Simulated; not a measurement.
# Si on a Ni site + Ni on a Si site in LuSi2Ni2, calculated

Level of theory: PBE, collinear spin, scalar-relativistic; plane waves to 420 eV (PAW set soft_2), k-mesh 4×4×2 shifted by half a step.

The relaxed host crystal (no gap at this level of theory):

```
CELL_PARAMETERS angstrom
-1.95725 1.95725 4.75892
1.95725 -1.95725 4.75892
1.95725 1.95725 -4.75892
ATOMIC_POSITIONS crystal
Lu 0.00000 0.00000 0.00000
Ni 0.75000 0.25000 0.50000
Ni 0.25000 0.75000 0.50000
Si 0.37535 0.37535 0.00000
Si 0.62465 0.62465 0.00000
```

Supercell of 20 atoms, rows of the matrix [[-1,1,0],[1,1,2],[1,1,0]] times the cell vectors; Si on a Ni site at (0.750, 0.250, 0.500); Ni on a Si site at (1.375, -0.625, 0.000) in fractions of the cell above. Atoms are relaxed at the host's cell, from a start shaken by 0.03 Å near the defect.

Distances from the Si atom (Å), by shell of the perfect crystal:

```
shell  perfect crystal    relaxed, charge 0
 1 Ni             2.29                 2.23
 3 Si             2.29  2.42 (2.41 to 2.44)
```

```
charge  moment of the cell (μB)  gap of the cell on the mesh (eV)
     0                     0.00                              0.00
```

Formation energy of the neutral defect: 1.85 eV; no atoms are exchanged with the outside, so it hangs on no chemical potential.

Caveats: a moment set at the start was lost; small supercell, so energies and levels can be off by tenths of an eV; one random start near the defect, so other minima are possible.

Wall-clock times, where recorded: PBE single point (20 atoms), 1.1 s; PBE cell relaxation (2 runs, 5 atoms), 5.8 to 6.2 s each; PBE relaxation (20 atoms), 2.1 min. They ran on 8 threads of Intel Xeon 6975P-C (Granite Rapids). Launch command: `dft run input.yaml --threads 8 --pin off --max-ram 14336MiB --backend cpu --events-out ev --progress --plain --runs-dir out`. Each time covers all that its run computed. The machines were shared with other jobs. The program was a development build.
